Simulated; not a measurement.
**In3GaN4: band edges up the ladder**

The task here is to estimate one member of a computed series from the others.

Method: DFT PBEsol, scalar-relativistic, plane waves, PAW.

That is the level of the relaxation; later steps name their own.

## The structure to begin with

The structure is orthorhombic, space group Cmc2_1 (No. 36). The conventional cell has a = 6.894 Å, b = 11.940 Å, c = 5.554 Å, α = 90.00°, β = 90.00°, γ = 90.00°. Ga (site symmetry m) is surrounded by 4 N at 2.08 to 2.11 Å. In (site symmetry 1) is surrounded by 4 N at 2.08 to 2.11 Å. In (site symmetry m) is surrounded by 4 N at 2.08 to 2.11 Å. Around N (site symmetry m) lie 2 Ga at 2.08 to 2.11 Å and 2 In at 2.11 Å. Around N (site symmetry 1) lie 3 In at 2.08 to 2.11 Å and 1 Ga at 2.11 Å. N (site symmetry m) is surrounded by 4 In at 2.08 to 2.11 Å.

Structure file:

```xyz
16
Lattice="0.0000 0.0000 -5.5543 -6.8938 0.0000 0.0000 3.4469 5.9702 0.0000" Properties=species:S:1:pos:R:3 pbc="T T T"
Ga   -3.4469    1.9901    0.0000
In    0.0000    1.9901    0.0000
In   -1.7235    4.9752    0.0000
In    1.7235    4.9752    0.0000
Ga   -1.7235    0.9950   -2.7771
In   -5.1704    0.9950   -2.7771
In    0.0000    3.9801   -2.7771
In   -3.4469    3.9801   -2.7771
N    -3.4469    1.9901   -3.4714
N     0.0000    1.9901   -3.4714
N    -1.7235    4.9752   -3.4714
N     1.7235    4.9752   -3.4714
N    -1.7235    0.9950   -0.6943
N    -5.1704    0.9950   -0.6943
N     0.0000    3.9801   -0.6943
N    -3.4469    3.9801   -0.6943
```

The first run:

(A quick probe on a coarse mesh, which set the mesh and smearing, is not shown.)

Input file input.yaml:

```yaml
crystal:
  lattice:
    - [0.0, 0.0, -5.55427113]
    - [-6.89381342, 0.0, 0.0]
    - [3.44690671, 5.97021755, 0.0]
  atoms:
    - { symbol: Ga, position: [0.0, 0.66666667, 0.33333333] }
    - { symbol: In, position: [0.0, 0.16666667, 0.33333333] }
    - { symbol: In, position: [0.0, 0.66666667, 0.83333333] }
    - { symbol: In, position: [0.0, 0.16666667, 0.83333333] }
    - { symbol: Ga, position: [0.5, 0.33333333, 0.16666667] }
    - { symbol: In, position: [0.5, 0.83333333, 0.16666667] }
    - { symbol: In, position: [0.5, 0.33333333, 0.66666667] }
    - { symbol: In, position: [0.5, 0.83333333, 0.66666667] }
    - { symbol: "N", position: [0.625, 0.66666667, 0.33333333] }
    - { symbol: "N", position: [0.625, 0.16666667, 0.33333333] }
    - { symbol: "N", position: [0.625, 0.66666667, 0.83333333] }
    - { symbol: "N", position: [0.625, 0.16666667, 0.83333333] }
    - { symbol: "N", position: [0.125, 0.33333333, 0.16666667] }
    - { symbol: "N", position: [0.125, 0.83333333, 0.16666667] }
    - { symbol: "N", position: [0.125, 0.33333333, 0.66666667] }
    - { symbol: "N", position: [0.125, 0.83333333, 0.66666667] }
basis:
  ecutwfc: 420
kpoints:
  mp_grid: { grid: [4, 3, 3] }
hamiltonian:
  xc: pbesol
scf:
  occupations: { method: gaussian, width: 0.1 }
output:
  forces: true
  stress: true
  eigenvalues: true
relax:
  adjacent_minimum: "off"
  f_tol: 0.05
  max_steps: 80
  cell: { stress_tol: 0.5 }
```

On the command line:

```sh
$ dft run input.yaml --threads 4 --pin off --max-ram 10240MiB --backend cpu --events-out ev --progress --plain --runs-dir out
```

Steps of the session up to this table: Coarse relaxation; Relaxing cell and atoms; Band edges over the whole zone; The run at PBEsol; Levels with PBEsol on the hybrid's mesh; The run at HSE06; Levels with PBEsol, spin-orbit coupling; The run at r2SCAN.

One table of the session follows, with a row left open; its other results are not shown here.

| level | gap (eV) | least direct gap (eV) |
| --- | --- | --- |
| PBEsol | 0.08 | 0.08 |
| PBEsol on the hybrid's mesh | ? | ? |
| HSE06 | 1.14 | 1.14 |
| PBEsol, spin-orbit coupling | 0.08 | 0.08 |
| r2SCAN | 0.42 | 0.42 |

Q: Estimate the row for PBEsol on the hybrid's mesh from the others.

As computed: gap (eV): 0.06; least direct gap (eV): 0.06. In the column «gap (eV)» it is the lowest.

Gaps are by band count over the mesh and the named points; a gap of 0 means that the bands overlap or touch.

Run times: 9 timed runs behind this (inputs of 16 atoms) took 3 s to 2.2 min of wall time each (median 31 s), on 4 threads of Intel Xeon 6975P-C (Granite Rapids). Among them: PBEsol single point, 3.6 s; PBEsol cell relaxation (2 runs), 21 to 74 s each. The times give a sense of scale, and aren't a controlled comparison. The hosts were shared, and the program was a development build.
